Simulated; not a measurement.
# MnO2: single run

Run with:

```bash
dft run input.yaml --threads 1 --pin off --max-ram 2560MiB --backend cpu --events-out ev --progress --plain --runs-dir out
```

Input:

```yaml
crystal:
  lattice:
    - [3.59617675, 0.0, 0.0]
    - [0.0, 3.59617675, 0.0]
    - [0.0, 0.0, 2.36395282]
  atoms:
    - { symbol: Mn, position: [0.0, 0.0, 0.0], spin: 2.5 }
    - { symbol: Mn, position: [0.5, 0.5, 0.5], spin: -2.5 }
    - { symbol: O, position: [0.304, 0.304, 0.0] }
    - { symbol: O, position: [0.696, 0.696, 0.0] }
    - { symbol: O, position: [0.804, 0.196, 0.5] }
    - { symbol: O, position: [0.196, 0.804, 0.5] }
kpoints:
  mp_grid: { grid: [4, 4, 6], shift: [0, 0, 0] }
magnetization:
  spin_polarized: true
scf:
  occupations: { method: gaussian, width: 0.0147 }
  max_iter: 60
hamiltonian:
  pseudopotentials: { kind: paw }
  xc: pbe
  hubbard:
    sites: [{ species: Mn, l: d, u_eff: 2.27 }]
    projectors: all-electron-ortho-atomic
basis:
  ecutwfc: 420
output:
  forces: true
  stress: true
  eigenvalues: true
```

Origin of the cell: a known structure type with other elements, at an estimated volume, so it need not be a known compound.

Output (shortened):

```
SCF iter   1: F=—  HF=-10039.853810 eV  Δρ=9.95e-2  dr2=7.05e0  dr2_m=5.85e-1  M=0.000 μB ∫|m|=3.911 μB
SCF iter   2: F=—  HF=-10037.878762 eV  Δρ=6.09e-2  dr2=1.94e0  dr2_m=3.06e-1  M=0.000 μB ∫|m|=4.050 μB  defer=112
SCF iter   3: F=—  HF=-10037.735566 eV  Δρ=3.54e-2  dr2=3.60e-1  dr2_m=1.89e-1  M=0.001 μB ∫|m|=4.017 μB  defer=112
SCF iter   4: F=—  HF=-10037.884925 eV  Δρ=2.38e-2  dr2=3.94e-2  dr2_m=1.25e-1  M=0.000 μB ∫|m|=3.954 μB  defer=112
[… 10 lines left out …]
SCF iter  15: F=—  HF=-10038.119740 eV  Δρ=1.90e-4  dr2=7.43e-6  dr2_m=6.21e-6  M=-0.000 μB ∫|m|=3.905 μB  defer=112
SCF iter  16: F=—  HF=-10038.119748 eV  Δρ=3.06e-5  dr2=5.37e-7  dr2_m=6.08e-8  M=-0.000 μB ∫|m|=3.911 μB  defer=112
SCF iter  17: F=—  HF=-10038.119748 eV  Δρ=1.66e-5  dr2=1.22e-7  dr2_m=2.33e-8  M=-0.000 μB ∫|m|=3.911 μB  defer=112
SCF iter  18: F=-10038.119748 eV  HF=-10038.119748 eV  Δρ=6.92e-6  dr2=1.68e-8  dr2_m=6.09e-9  M=-0.000 μB ∫|m|=3.911 μB
SCF 1 converged in 18 iterations: F = -10038.119748 eV  dr2 = 1.68e-8
SCF converged after 18 iterations
Magnetization: -0.0001 μB (26.9999 up, 27.0001 down)
Absolute magnetization: 3.9146 μB (∫|ρ↑−ρ↓|, with the PAW one-centre terms)
Spin contamination: 2.0084 ħ² per cell (⟨S²⟩ above its minimum at these occupations)
Per-site moments (μB) at R_I (Å): [(1.430309, 0.637755), (-1.430395, 0.637755), (-0.056107, 0.637755), (-0.056107, 0.637755), (0.056098, 0.637755), (0.056098, 0.637755)]
Free energy (F): -10038.119748 eV
[… 25 lines left out …]
  atom   3  O     -3.462217    -3.462217    -0.000000
  atom   4  O      3.462217     3.462217     0.000000
  atom   5  O     -3.462182     3.462182    -0.000000
  atom   6  O      3.462182    -3.462182     0.000000
  max |Σ_I F_I| component: 8.88e-16 eV/Å
--- Stress (GPa, compression-positive) ---
      513.533364      -0.002470       0.000000
       -0.002470     513.533364       0.000000
        0.000000       0.000000     615.553918
  P = ⅓ Tr σ = 547.5402 GPa (5475.402 kbar)
Occupation matrices written to <dir>
```

Question: Why shouldn't this run be trusted?

Answer: It holds a lattice far too small: `crystal.lattice` scaled. The calculation finished and met its thresholds. Its numbers aren't properties of the system.

The run took 5.1 s of wall time on 1 CPU thread(s) of a shared host, from the program's own first density.
